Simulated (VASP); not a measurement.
# InAs (F-43m) in VASP: further runs

Runs on InAs. Level: PBEsol. Tasks: relaxation of cell and atoms.

Everything below comes from runs of VASP 6.6.1. Logs are shortened: lines on timing, memory, paths and dates and some standing lists are left out, and cuts for length are marked.

**1. Starting point**

Symmetry: F-43m, No. 216, cubic system. Conventional cell: a = 6.036 Å, b = 6.036 Å, c = 6.036 Å, α = 90.00°, β = 90.00°, γ = 90.00°. In (site symmetry -43m) has 4 As at 2.61 Å as nearest neighbours. Around As (site symmetry -43m) lie 4 In at 2.61 Å.

The cell was built by a generator and needn't be a form met in nature.

**2. Relaxation of cell and atoms, PBEsol**

File INCAR:

```
SYSTEM = InAs
PREC = Accurate ; ENCUT = 600
EDIFF = 1E-6 ; ISMEAR = 0
SIGMA = 0.03 ; LREAL = .FALSE.
LASPH = .TRUE. ; NELM = 80
ALGO = Normal ; ISIF = 3
LWAVE = .FALSE. ; LCHARG = .FALSE.
GGA = PS ; IBRION = 2
NSW = 90 ; EDIFFG = -0.01
```

File KPOINTS:

```
regular mesh
0
G
  10 10 10
  0 0 0
```

File POSCAR:

```
InAs
1.0
    0.0000000000      3.0180000000      3.0180000000
    3.0180000000      0.0000000000      3.0180000000
    3.0180000000      3.0180000000      0.0000000000
In As
1 1
Direct
    0.0000000000      0.0000000000      0.0000000000
    0.2500000000      0.2500000000      0.2500000000
```

Potentials or basis: VASP PAW PBE potentials, release 64 (In_d, As).

Command:

```bash
cat potpaw_PBE.64/In_d/POTCAR potpaw_PBE.64/As/POTCAR > POTCAR
mpirun -np 1 vasp_std > vasp.out
```

OUTCAR:

```text
SYSTEM = InAs
   PREC = Accurate
   ENCUT = 600
   EDIFF = 1E-6
   ISMEAR = 0
   LREAL = .FALSE.
   LASPH = .TRUE.
   NELM = 80
   ISIF = 3
   GGA = PS
   IBRION = 2
   NSW = 90
   EDIFFG = -0.01

 ion  position               nearest neighbor table
   1  0.000  0.000  0.000-   2 2.61   2 2.61   2 2.61   2 2.61
   2  0.250  0.250  0.250-   1 2.61   1 2.61   1 2.61   1 2.61

  LATTYP: Found a face centered cubic cell.
 ALAT       =     6.0360000000

  Lattice vectors:

 A1 = (   0.0000000000,   3.0180000000,   3.0180000000)
 A2 = (   3.0180000000,   0.0000000000,   3.0180000000)
 A3 = (   3.0180000000,   3.0180000000,   0.0000000000)

Analysis of symmetry for initial positions (statically):
=====================================================================
 Subroutine PRICEL returns:
 Original cell was already a primitive cell.

 Routine SETGRP: Setting up the symmetry group for a
 face centered cubic supercell.

 Subroutine GETGRP returns: Found 24 space group operations
 (whereof 24 operations were pure point group operations)
 out of a pool of 48 trial point group operations.

The static configuration has the point symmetry T_d .

Analysis of symmetry for dynamics (positions and initial velocities):
=====================================================================
 Subroutine PRICEL returns:
 Original cell was already a primitive cell.

 Routine SETGRP: Setting up the symmetry group for a
 face centered cubic supercell.

 Subroutine GETGRP returns: Found 24 space group operations
 (whereof 24 operations were pure point group operations)
 out of a pool of 48 trial point group operations.

The dynamic configuration has the point symmetry T_d .

 Subroutine INISYM returns: Found 24 space group operations
 (whereof 24 operations are pure point group operations),
 and found     1 'primitive' translations

----------------------------------------------------------------------------------------

                                     Primitive cell

  volume of cell :      54.9778

  direct lattice vectors                    reciprocal lattice vectors
     0.000000000  3.018000000  3.018000000    -0.165672631  0.165672631  0.165672631
     3.018000000  0.000000000  3.018000000     0.165672631 -0.165672631  0.165672631
     3.018000000  3.018000000  0.000000000     0.165672631  0.165672631 -0.165672631

  length of vectors
     4.268096531  4.268096531  4.268096531     0.286953414  0.286953414  0.286953414

  position of ions in fractional coordinates (direct lattice)
     0.000000000  0.000000000  0.000000000
     0.250000000  0.250000000  0.250000000

  ion indices of the primitive-cell ions
   primitive index   ion index
                 1           1
                 2           2

----------------------------------------------------------------------------------------

 KPOINTS: regular mesh

Automatic generation of k-mesh.
 Grid dimensions read from file:
 generate k-points for:   10   10   10

 Generating k-lattice:

  Cartesian coordinates                     Fractional coordinates (reciprocal lattice)
    -0.016567263  0.016567263  0.016567263     0.100000000  0.000000000  0.000000000
     0.016567263 -0.016567263  0.016567263     0.000000000  0.100000000  0.000000000
     0.016567263  0.016567263 -0.016567263     0.000000000  0.000000000  0.100000000

  Length of vectors
     0.028695341  0.028695341  0.028695341

  Shift w.r.t. Gamma in fractional coordinates (k-lattice)
     0.000000000  0.000000000  0.000000000

 Subroutine IBZKPT returns following result:
 ===========================================

 Found     47 irreducible k-points:

 Following reciprocal coordinates:
            Coordinates               Weight
  0.000000  0.000000  0.000000      1.000000
  0.100000  0.000000  0.000000      8.000000
  0.200000  0.000000  0.000000      8.000000
  0.300000  0.000000  0.000000      8.000000
  0.400000  0.000000  0.000000      8.000000
  0.500000  0.000000  0.000000      4.000000
[... 16 lines left out ...]
  0.300000  0.300000  0.000000      6.000000
  0.400000  0.300000  0.000000     24.000000
 [... further k-points ...]
   k-points           NKPTS =     47   k-points in BZ     NKDIM =     47   number of bands    NBANDS=     13
   number of dos      NEDOS =    301   number of ions     NIONS =      2
   total plane-waves  NPLWV =  46656
   dimension x,y,z NGX =    36 NGY =   36 NGZ =   36
   dimension x,y,z NGXF=    72 NGYF=   72 NGZF=   72
   ions per type =               1   1
   NGX,Y,Z   is equivalent  to a cutoff of  14.02, 14.02, 14.02 a.u.
   NGXF,Y,Z  is equivalent  to a cutoff of  28.04, 28.04, 28.04 a.u.
 SYSTEM =  InAs
   PREC   = accura    normal or accurate (medium, high low for compatibility)
   ISTART =      0    job   : 0-new  1-cont  2-samecut
   ICHARG =      2    charge: 1-file 2-atom 10-const
   ISPIN  =      1    spin polarized calculation?
   LNONCOLLINEAR =      F non collinear calculations
   LSORBIT =      F    spin-orbit coupling
   LASPH  =      T    aspherical Exc in radial PAW
   ENCUT  =  600.0 eV  44.10 Ry    6.64 a.u.   8.52  8.52  8.52*2*pi/ulx,y,z
   NELM   =     80;   NELMIN=  2; NELMDL= -5     # of ELM steps
   EDIFF  = 0.1E-05   stopping-criterion for ELM
   LREAL  =      F    real-space projection
   EDIFFG = -.1E-01   stopping-criterion for IOM
   NSW    =     90    number of steps for IOM
   IBRION =      2    ionic relax: 0-MD 1-quasi-New 2-CG
   NFREE  =      1    steps in history (QN), initial steepest desc. (CG)
   ISIF   =      3    stress and relaxation
   ISYM   =      2    0-nonsym 1-usesym 2-fastsym
   POTIM  = 0.5000    time-step for ionic-motion
   TEBEG  =    0.0;   TEEND  =   0.0 temperature during run
   PSTRESS=    0.0 pullay stress
   NELECT =      18.0000    total number of electrons
   NUPDOWN=      -1.0000    fix difference up-down
   EMIN   =  10.00;   EMAX   =-10.00  energy-range for DOS
   EFERMI =   0.00;   METHOD = LEGACY
   ISMEAR =     0;   SIGMA  =   0.03  broadening in eV -4-tet -1-fermi 0-gaus
   EFERMI_NEDOS =   21; number of points for ismear=-14 and -15
   IALGO  =     38    algorithm
   IMIX   =      4    mixing-type and parameters
     AMIX     =   0.40;   BMIX     =  1.00
     AMIX_MAG =   1.60;   BMIX_MAG =  1.00
  volume/ion in A,a.u.               =      27.49       185.50
  Fermi-wavevector in a.u.,A,eV,Ry     =   1.128331  2.132236 17.321990  1.273130
  Thomas-Fermi vector in A             =   2.265020
   LORBIT       =      0    0 simple, 1 ext, 2 COOP (PROOUT), +10 PAW based schemes
   GGA     = PS    functional components
   LHFCALC =     F    Hartree Fock is set to
   AEXX    =    0.0000 exact exchange contribution
   IVDW    =     0    specifies the selected vdW correction
   LEPSILON=     F    determine dielectric tensor
   LRPA    =     F    only Hartree local field effects (RPA)
 conjugate gradient relaxation of ions
 non-spin polarized calculation
 Gauss-broadening in eV      SIGMA  =   0.03
  energy-cutoff  :      600.00
  volume of cell :       54.98
 maximum number of plane-waves:      1854
 NGX is ok and might be reduce to    36
   NGX = 17   NGY = 17   NGZ = 17

--------------------------------------- Ionic step        1  -------------------------------------------

 number of electron      18.0000003 magnetization

 Free energy of the ion-electron system (eV)
  ---------------------------------------------------
  ext. energy  EPLUGINS =         0.00000000
  ---------------------------------------------------
  free energy    TOTEN  =        -8.48258744 eV

  energy without entropy =       -8.48254116  energy(sigma->0) =       -8.48256430

 E-fermi :   4.4372     XC(G=0):  -9.3082

 val. band max:        4.4280757955   @ k =   0.0000   0.0000   0.0000
 cond. band min:       5.3138913391   @ k =   0.5000   0.0000   0.0000
 fundamental gap:      0.8858155435
 Fermi energy:         4.4372128700

 k-point     1 :       0.0000    0.0000    0.0000
  band No.  band energies     occupation
      1      -9.9157      2.00000
      2      -9.9157      2.00000
      3      -9.9157      2.00000
      4      -9.7854      2.00000
      5      -9.7854      2.00000
      6      -7.4982      2.00000
      7       4.1730      2.00000
      8       4.4281      1.33333
      9       4.4281      1.33333
     10       4.4281      1.33333
     11       8.2865      0.00000
     12       8.2865      0.00000
     13       8.2865      0.00000

 k-point     2 :       0.1000    0.0000    0.0000
  band No.  band energies     occupation
      1      -9.9299      2.00000
      2      -9.9117      2.00000
      3      -9.9117      2.00000
      4      -9.7855      2.00000
      5      -9.7855      2.00000
      6      -7.3919      2.00000
      7       2.8805      2.00000
      8       4.2966      2.00000
      9       4.2966      2.00000
     10       5.3430      0.00000
     11       8.3433      0.00000
[... 412 lines left out ...]
 POSITION                                       TOTAL-FORCE (eV/Angst)
 -----------------------------------------------------------------------------------
      6.11677      6.11677      6.11677        -0.000000     -0.000000     -0.000000
      1.52919      1.52919      1.52919         0.000000      0.000000      0.000000
 -----------------------------------------------------------------------------------
    total drift:                               -0.000000     -0.000000     -0.000000

  FREE ENERGIE OF THE ION-ELECTRON SYSTEM (eV)
  ---------------------------------------------------
  free  energy   TOTEN  =        -8.4884693403 eV

  energy  without entropy=       -8.4884230616  energy(sigma->0) =       -8.48844620

--------------------------------------- Ionic step        3  -------------------------------------------

 number of electron      18.0000003 magnetization

 Free energy of the ion-electron system (eV)
  ---------------------------------------------------
  ext. energy  EPLUGINS =         0.00000000
  ---------------------------------------------------
  free energy    TOTEN  =        -8.49004261 eV

  energy without entropy =       -8.48999633  energy(sigma->0) =       -8.49001947

 E-fermi :   4.1651     XC(G=0):  -9.1897

 val. band max:        4.1559976046   @ k =   0.0000   0.0000   0.0000
 cond. band min:       4.9842054483   @ k =   0.5000   0.0000   0.0000
 fundamental gap:      0.8282078437
 Fermi energy:         4.1651346773

 k-point     1 :       0.0000    0.0000    0.0000
  band No.  band energies     occupation
      1     -10.1329      2.00000
      2     -10.1329      2.00000
      3     -10.1329      2.00000
      4     -10.0138      2.00000
      5     -10.0138      2.00000
      6      -7.5955      2.00000
      7       3.7638      2.00000
      8       4.1560      1.33333
      9       4.1560      1.33333
     10       4.1560      1.33333
     11       8.0026      0.00000
     12       8.0026      0.00000
     13       8.0026      0.00000

 k-point     2 :       0.1000    0.0000    0.0000
  band No.  band energies     occupation
      1     -10.1454      2.00000
      2     -10.1293      2.00000
      3     -10.1293      2.00000
      4     -10.0139      2.00000
      5     -10.0139      2.00000
      6      -7.4945      2.00000
      7       2.5749      2.00000
      8       4.0306      2.00000
      9       4.0306      2.00000
     10       4.9895      0.00000
     11       8.0461      0.00000
[... 376 lines left out ...]
 POSITION                                       TOTAL-FORCE (eV/Angst)
 -----------------------------------------------------------------------------------
      0.00000      0.00000      0.00000         0.000000      0.000000      0.000000
      1.52273      1.52273      1.52273        -0.000000     -0.000000     -0.000000
 -----------------------------------------------------------------------------------
    total drift:                               -0.000000     -0.000000     -0.000000

  FREE ENERGIE OF THE ION-ELECTRON SYSTEM (eV)
  ---------------------------------------------------
  free  energy   TOTEN  =        -8.4900426072 eV

  energy  without entropy=       -8.4899963285  energy(sigma->0) =       -8.49001947

 reached required accuracy - stopping structural energy minimisation
```

It took 37 s on 1 thread of Intel Xeon 6975P-C (Granite Rapids), shared host; peak memory 0.24 GiB.

Results:

- Free energy: -8.4900 eV
- Relaxed volume: 28.25 Å³/atom
- Relaxed cell: a = 4.307 Å, b = 4.307 Å, c = 4.307 Å, α = 60.00°, β = 60.00°, γ = 60.00°
- Space group after relaxing (to 0.05 Å): F-43m (No. 216)
- Energy gained by relaxing: 3.7 meV/atom
- Ionic steps: 3
- Pressure after relaxing: 0.0 GPa
- Band gap on the k mesh: none (metal or under the smearing width)

Step by step:
```
step  energy change (eV)  largest force (eV/Å)  pressure (GPa)  volume (Å³)
   1              0.0000                0.0000            1.62        54.98
   2             -0.0059                0.0000           -0.70        57.21
   3             -0.0075                0.0000            0.01        56.49
```

Final structure:
```xyz
2
Lattice="0.0000 3.0455 3.0455 3.0455 0.0000 3.0455 3.0455 3.0455 0.0000" Properties=species:S:1:pos:R:3 pbc="T T T"
In    0.0000    0.0000    0.0000
As    1.5227    1.5227    1.5227
```

Levels at points of the mesh, in eV from the Fermi level:
```tsv
k point	band 7	band 8	band 9	band 10	band 11	band 12
(0.00, 0.00, 0.00)	-0.40	-0.01	-0.01	-0.01	3.84	3.84
(0.50, 0.00, 0.00)	-5.71	-0.97	-0.97	0.82	4.60	4.60
(0.50, 0.50, 0.00)	-5.80	-2.28	-2.28	1.47	1.97	8.93
```

Caveat: the PAW data sets were made with another functional, which shifts forces and pressure a little; this crystal is a semiconductor, whose small gap the functional closes, so the metal is an error of the method.

**3. Relaxation of cell and atoms, PBEsol**

This run uses another cell than the first one, of 28.25 Å³/atom, 1.028 times its volume.

File INCAR:

```
SYSTEM = InAs
PREC = Accurate ; ENCUT = 600
EDIFF = 1E-7 ; ISMEAR = 0
SIGMA = 0.03 ; LREAL = .FALSE.
LASPH = .TRUE. ; NELM = 80
ALGO = Normal ; ISIF = 3
LWAVE = .FALSE. ; LCHARG = .FALSE.
GGA = PS ; IBRION = 2
NSW = 90 ; EDIFFG = -0.005
```

KPOINTS is that of step 2.

File POSCAR:

```
InAs                                    
1.0
    0.0000000000      3.0454540627      3.0454540627
    3.0454540627      0.0000000000      3.0454540627
    3.0454540627      3.0454540627     -0.0000000000
  In              As            
     1     1
Direct
     0.0000000000000000    0.0000000000000000    0.0000000000000000
     0.2500000000000000    0.2500000000000000    0.2500000000000000
```

Potentials or basis: VASP PAW PBE potentials, release 64 (In_d, As).

Command:

```bash
cat potpaw_PBE.64/In_d/POTCAR potpaw_PBE.64/As/POTCAR > POTCAR
mpirun -np 1 vasp_std > vasp.out
```

Run time: 17 s. Hardware: 1 thread of Intel Xeon 6975P-C (Granite Rapids), shared host; peak memory 0.23 GiB.

Results (log left out):

| Property | Result |
| --- | --- |
| Free energy | -8.4902 eV |
| Pressure after relaxing | 0.0 GPa |
| Band gap on the k mesh | none (metal or under the smearing width) |

Final structure:
```
In As
1.0
     0.00000    3.04545    3.04545
     3.04545    0.00000    3.04545
     3.04545    3.04545    0.00000
In As
1 1
Direct
  0.00000 0.00000 0.00000
  0.25000 0.25000 0.25000
```

Levels at points of the mesh, in eV from the Fermi level:
| k point | band 6 | band 7 | band 8 | band 9 | band 10 | band 11 | band 12 | band 13 |
| --- | --- | --- | --- | --- | --- | --- | --- | --- |
| (0.00, 0.00, 0.00) | -11.76 | -0.40 | -0.01 | -0.01 | -0.01 | 3.84 | 3.84 | 3.84 |
| (0.50, 0.00, 0.00) | -10.34 | -5.71 | -0.97 | -0.97 | 0.82 | 4.60 | 4.60 | 6.68 |
| (0.50, 0.50, 0.00) | -9.82 | -5.80 | -2.28 | -2.28 | 1.47 | 1.97 | 8.93 | 9.06 |

Caveat: the relaxation stopped at its first step, so nothing moved; the PAW data sets were made with another functional, which shifts forces and pressure a little; this crystal is a semiconductor, whose small gap the functional closes, so the metal is an error of the method.
